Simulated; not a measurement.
**Ta2Ni: reading a single point**

```
CELL_PARAMETERS angstrom
0.00000 0.00000 4.94813
3.04516 -3.04516 2.47407
3.04516 3.04516 -2.47407
ATOMIC_POSITIONS crystal
Ni 0.25000 0.00000 0.00000
Ni 0.75000 0.00000 0.00000
Ta 0.66020 0.50000 0.82040
Ta 0.16020 0.17960 0.50000
Ta 0.33980 0.50000 0.17960
Ta 0.83980 0.82040 0.50000
```

Level: PBE, with U_eff = 4.43 eV on Ni d (all-electron-ortho-atomic projectors), spin-orbit coupling; 420 eV; 5×5×5 Γ-centred mesh; fermi-dirac occupations (width 0.1 eV); the program, fixed geometry.

The state carries no moments; the state need not be the lowest.

**Stress.** The pressure is 7.1 GPa (compression positive), so with the atoms held at these fractions the cell would first expand. The principal stresses 1.3, 9.9, 9.9 GPa differ, so its shape would change too.
**Electronic structure.** It is a metal, with about 6.1 states/eV a cell as the mean within 0.25 eV of the Fermi level, mostly Ta d (71 %) and Ni d (15 %).
**Forces.** The largest is on Ta3 (and as large on other atoms): 0.34 eV/Å, components (-0.24, -0.24, 0.00). It makes 107° with the line to a nearest neighbour, Ni1 at 2.60 Å.
**Charges.** Bader charges in e: Ta +0.60, Ni -1.20. In the mean Ta gives up most and Ni takes most.

Origin: a known structure type with other elements, at an estimated volume, so it need not be a known compound. Caveats: the k mesh is coarse if the cell is a metal; the SCF threshold is loose for a stress.

Run time: the run behind this (6 atoms in its input) took 6.9 min of wall time on 2 threads (processor not recorded). The program was a development build.
